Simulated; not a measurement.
## What a change of settings does to a run on RuS$_{2}$

The cell was built from the CdI2 type and relaxed in the same program, and has space group P-3m1; it needn't be a known or the stable phase.

First run: DFT, r2SCAN, all-electron LAPW, scalar-relativistic.

Command: `dft run input.yaml --threads 1 --pin off --max-ram 4096MiB --backend cpu --events-out ev --progress --plain --runs-dir out` The run took 40 s on 1 thread of Intel(R) Xeon(R) Platinum 8488C (Sapphire Rapids), on a shared host, peak memory 0.76 GiB.

```yaml
crystal:
  lattice:
    - [3.4427884332, 0.0, 0.0]
    - [-1.7213942166, 2.981542243, 0.0]
    - [0.0, 0.0, 5.1133983325]
  atoms:
    - { symbol: Ru, position: [0.0, 0.0, 0.0] }
    - { symbol: S, position: [0.3333333333, 0.6666666667, 0.2536057355] }
    - { symbol: S, position: [0.6666666667, 0.3333333333, 0.7463942645] }
kpoints:
  mp_grid: { grid: [12, 12, 7] }
  band_path:
    path:
      - [0.0, 0.0, 0.0]
      - [0.5, 0.0, 0.0]
      - [0.3333333333, 0.3333333333, 0.0]
      - [0.0, 0.0, 0.0]
      - [0.0, 0.0, 0.5]
      - [0.5, 0.0, 0.5]
      - [0.3333333333, 0.3333333333, 0.5]
      - [0.0, 0.0, 0.5]
      - [0.5, 0.0, 0.5]
    npoints: 5
scf:
  occupations: { method: fermi_dirac, width: 0.05 }
hamiltonian:
  xc: r2scan
  pseudopotentials: { kind: all_electron, lapw: { basis_error: 0.001 } }
output:
  forces: true
  stress: true
  eigenvalues: true
```

Result: converged; pressure -1.68 GPa; largest force 0.123 eV/Å; no gap on the k mesh; 8 SCF iterations.

The input is then changed:

```diff
@@ -9,5 +9,5 @@
     - { symbol: S, position: [0.6666666667, 0.3333333333, 0.7463942645] }
 kpoints:
-  mp_grid: { grid: [12, 12, 7] }
+  mp_grid: { grid: [12, 12, 7], shift: [0.5, 0.5, 0.5] }
   band_path:
     path:
@@ -23,5 +23,5 @@
     npoints: 5
 scf:
-  occupations: { method: fermi_dirac, width: 0.05 }
+  occupations: { method: methfessel_paxton, width: 0.15 }
 hamiltonian:
   xc: r2scan
```

(1) Predict the outcome of the changed run.

Results:

(1) It converged; energy at zero smearing +0.3 meV/atom from the first run; pressure -1.74 GPa; largest force 0.134 eV/Å; no gap on the k mesh; 9 SCF iterations.
